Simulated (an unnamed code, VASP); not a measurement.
One calculation of MgSe3, two programs

```
Mg Se
1.0
     4.77347    0.00000    0.00000
     0.00000    4.77347    0.00000
     0.00000    0.00000    4.77347
Mg Se
1 3
Cartesian
  0.0000 0.0000 0.0000
  0.0000 2.3867 2.3867
  2.3867 0.0000 2.3867
  2.3867 2.3867 0.0000
```

Alike in both runs: task relaxation of cell and atoms; functional PBE; k mesh 4 × 4 × 4; occupations gaussian, width 0.1 eV; no spin polarisation.

```csv
,VASP,unnamed code
version,VASP 6.6.1,unnamed code
potentials or method,"VASP PAW PBE potentials, release 64 (Mg, Se)","scalar-relativistic, plane waves, PAW"
plane-wave cutoff (eV),600,420
valence electrons in the cell,20,58
```

|  | VASP | unnamed code | unnamed code less VASP |
| --- | --- | --- | --- |
| gap on the k mesh at the Fermi level, each at its own relaxed structure (eV) | none | none | - |
| relaxed volume (Å³/atom) | 21.26 | 21.36 | +0.100 |
| relaxed cell length with the largest relative difference (Å) | 4.397 | 4.404 | +0.0069 |
| energy change over the relaxation (meV/atom) | -194 | -191 | +2.5 |

A gap of «none» marks a metal or a gap that the smearing closes. The two sets of potentials don't hold the same shells in valence.

Caveats: the volume moved by over 15 % (VASP).

Time and hardware:

|  | VASP | unnamed code |
| --- | --- | --- |
| wall time | not given | 21 s |
| run on | 1 core | 1 thread |
| processor | Intel Xeon Platinum 8559C (Emerald Rapids) | Arm Neoverse N1 |
| launch command | `mpirun -np 1 vasp_std > vasp.out` | `dft run input.yaml --threads 1 --pin off --max-ram 2048MiB --backend cpu --events-out ev --progress --plain --runs-dir out` |

Each time is that of a single run on a shared host, so it is rough. The unnamed code's time covers its whole relaxation, of 5 steps. The unnamed code was a development build. These times show the scale of the cost.
